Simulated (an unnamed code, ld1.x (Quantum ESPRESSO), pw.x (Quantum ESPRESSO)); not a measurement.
**Equation-of-state test of one PAW potential (Pd (Z = 46))**

* Element: palladium
* Generator: ld1.x (Quantum ESPRESSO) 7.5
* Type: PAW
* Functional: LDA (PW92)
* Relativity: scalar-relativistic
* Frozen core: [Kr]
* Valence charge: 10
* Reference configuration: 4d9.5 5s0 5p0 (charge +0.5)
* Partial waves: 5s (bound, empty): rcut 1.85, rcutus 2.50 bohr; 5s channel at 2.8 Ry: rcut 1.85, rcutus 2.50 bohr; 5p (bound, empty): rcut 3.05, rcutus 3.20 bohr; 5p channel at 0.45 Ry: rcut 3.05, rcutus 3.20 bohr; 4d (bound): rcut 1.65, rcutus 2.05 bohr; 4d channel at 3.55 Ry: rcut 1.65, rcutus 2.05 bohr
* Local potential: all-electron potential smoothed inside 3.64 bohr (lloc = -1)
* Core correction: Bessel-smoothed model core, default radius (core density twice the valence density)
* Augmentation charge: BESSEL, radius 1.80 bohr

Atomic tests: cutoffs needed: 25 Ry and 40 Ry (the cutoffs (Ry, on a coarse ladder) from which the occupation-weighted sum of valence levels, in a spherical-Bessel basis at the reference potential, stays within 10 and 1 mRy of its value at 400 Ry); ghost test: no extra level below or beside the all-electron valence levels (s, p, d, f tested) (spherical-Bessel basis up to 400 Ry, 20 bohr box); largest excitation error: -1372 meV (all-electron minus pseudo) for 4d6 5s0 5p0, out of 7 test configurations.

Crystal test: diamond Pd in pw.x 7.5, no spin, 8³ k-points, Fermi–Dirac smearing 0.01 Ry, cutoffs 50/400 Ry. The reference is all-electron LAPW (unnamed code) with the same functional, mesh and smearing; V0 and B0 come from Birch–Murnaghan fits to the pressures at five volumes. Errors are pseudo minus all-electron; Δ is the rms difference of the E(V) curves that follow from these fits, minima aligned, over ±6 % about the mean V0. Mesh and smearing are coarse, so the numbers serve the comparison and aren't converged zero-temperature values; the lattice is a test structure that the element need not adopt.

```json
{"V (Å³/atom)": "21.086", "P all-electron (GPa)": "5.70", "P pseudo (GPa)": "27.14"}
{"V (Å³/atom)": "21.641", "P all-electron (GPa)": "2.62", "P pseudo (GPa)": "21.86"}
{"V (Å³/atom)": "22.196", "P all-electron (GPa)": "-0.01", "P pseudo (GPa)": "17.25"}
{"V (Å³/atom)": "22.751", "P all-electron (GPa)": "-2.24", "P pseudo (GPa)": "13.33"}
{"V (Å³/atom)": "23.306", "P all-electron (GPa)": "-4.14", "P pseudo (GPa)": "9.90"}
```

All-electron: a0 = 5.621 Å (V0 = 22.19 Å³/atom), B0 = 96.8 GPa.

Pseudopotential: mean pressure error (GPa): +17.51. The pressure does not cross zero within the volumes sampled, so no fit is given. The largest radius (3.64 bohr) exceeds half the bond length (2.30 bohr), so the spheres overlap, which is one possible source of error among others. This is a poor potential for the solid.

At the middle volume, how do free energy and pressure move when the wave cutoff is lowered (ecutrho held at 400 Ry)?

| cutoff (Ry) | shift of F (meV/atom) | shift of P (GPa) |
| --- | --- | --- |
| 22 | +382.7 | -21.70 |
| 30 | +55.9 | -0.23 |
| 40 | +6.5 | -0.47 |

The run at the middle volume (29 k-points, 19 iterations) took about 40 s on one core of a shared host (Neoverse-V2, 32 threads, 247 GiB, load 37).
